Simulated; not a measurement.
**Structure search for SnGe₂N₂**

Theory: DFT PBE, scalar-relativistic, plane waves, PAW. Settings: cutoff 420 eV, Γ-centred meshes spaced at most about 0.3 Å⁻¹, and about 0.25 Å⁻¹ or finer for metals (2π included), Gaussian smearing. No spin polarisation.

The zero of energy is the elements' standard structures at the same level (N₂ as a molecule); no fitted shifts are applied. The references include grey tin.

These are static total energies at zero pressure. The comparison covers the computed candidates alone. The k mesh leaves some 4 meV/atom of noise in the energy of each metallic cell. Weakly bound directions are ill-defined at this level, which has no dispersion term (P-6m2, R-3m at 21.6 Å³/atom, R-3m at 15.0 Å³/atom), and this can change margins and order among such cells. The zero gap of C2/m, R-3m at 15.0 Å³/atom, P-4m2 may come from the functional, which often closes small gaps.

Invented guesses were relaxed alike, and ends that match in structure were merged. ΔE counts from the first row. Coordination counts N atoms around Ge and Sn (those within 1.25 times the shortest such distance or 1.15 times the sum of covalent radii, 1.27 where that leaves under three; a plus sign parts nearer from farther groups; the shortest distance is added where it exceeds 1.18 times the sum of covalent radii). The ends were matched against large subsets of the Crystallography Open Database and the Materials Project, so a missing match doesn't prove that a structure is unreported.

```csv
#,reached from,type and space group,atoms,Å³/atom,coordination,ΔE (meV/atom),gap on mesh (eV),in databases
1,a cell proposed by chemical analogy,P-6m2 (No. 187),5,21.6,"Sn 6+6 from 4.9 Å, Ge 3",0,0.00,no match
2,a cell proposed by chemical analogy,R-3m (No. 166),5,21.6,"Sn 6+6 from 4.9 Å, Ge 3",8,0.00,no match
3,CaIn2N2 type (C2/m),C2/m (No. 12),5,15.1,"Sn 4+2 from 2.9 Å, Ge 3",59,0.00,no match
4,Sb2TeSe2 type (R-3m),R-3m (No. 166),5,15.0,"Sn 6 from 3.0 Å, Ge 3",71,0.00,no match
5,"CoH2O2 type (P-1), changed on relaxing",R-3m (No. 166),5,16.0,"Sn 6, Ge 1",130,0.00,no match
6,random cell,P-4m2 (No. 115),5,17.8,"Sn 2 from 3.1 Å, Ge 4",265,0.00,no match
```

The lowest: Space group P-6m2 (No. 187), hexagonal, a = 3.095 Å, c = 13.037 Å. Around Sn lie 6 Sn at 3.10 Å; around Ge lie 3 N at 1.90 Å and 1 Ge at 2.56 Å; N is surrounded by 3 Ge at 1.90 Å. Its energy over the elements is +0.25 eV/atom. The separate elements lie lower, so it is unstable against them. An observed structure of this formula, if there is one, may be missing.

```cif
data_structure
_symmetry_space_group_name_H-M 'P-6m2'
_symmetry_Int_Tables_number 187
_cell_length_a 3.0954
_cell_length_b 3.0954
_cell_length_c 13.0366
_cell_angle_alpha 90.000
_cell_angle_beta 90.000
_cell_angle_gamma 120.000
_cell_volume 108.18
loop_
_atom_site_label
_atom_site_type_symbol
_atom_site_symmetry_multiplicity
_atom_site_Wyckoff_symbol
_atom_site_fract_x
_atom_site_fract_y
_atom_site_fract_z
_atom_site_occupancy
Sn1 Sn 1 a 0.00000 0.00000 0.00000 1
Ge1 Ge 2 h 0.33333 0.66667 0.59825 1
N1 N 2 i 0.66667 0.33333 0.64793 1
```

The second: Space group R-3m (No. 166), trigonal, a = 3.105 Å, c = 38.823 Å. Around Sn lie 6 Sn at 3.10 Å; Ge is surrounded by 3 N at 1.90 Å and 1 Ge at 2.54 Å; N has 3 Ge at 1.90 Å. Counting N atoms around Ge and Sn, the first and the second both have Sn 6+6 from 4.9 Å, Ge 3. The first and the second both hold Ge–Ge pairs. Cells relaxed within their symmetry can be saddle points. Some structure types and database cells were kept out of the candidates from the start, so a known form may be missing.
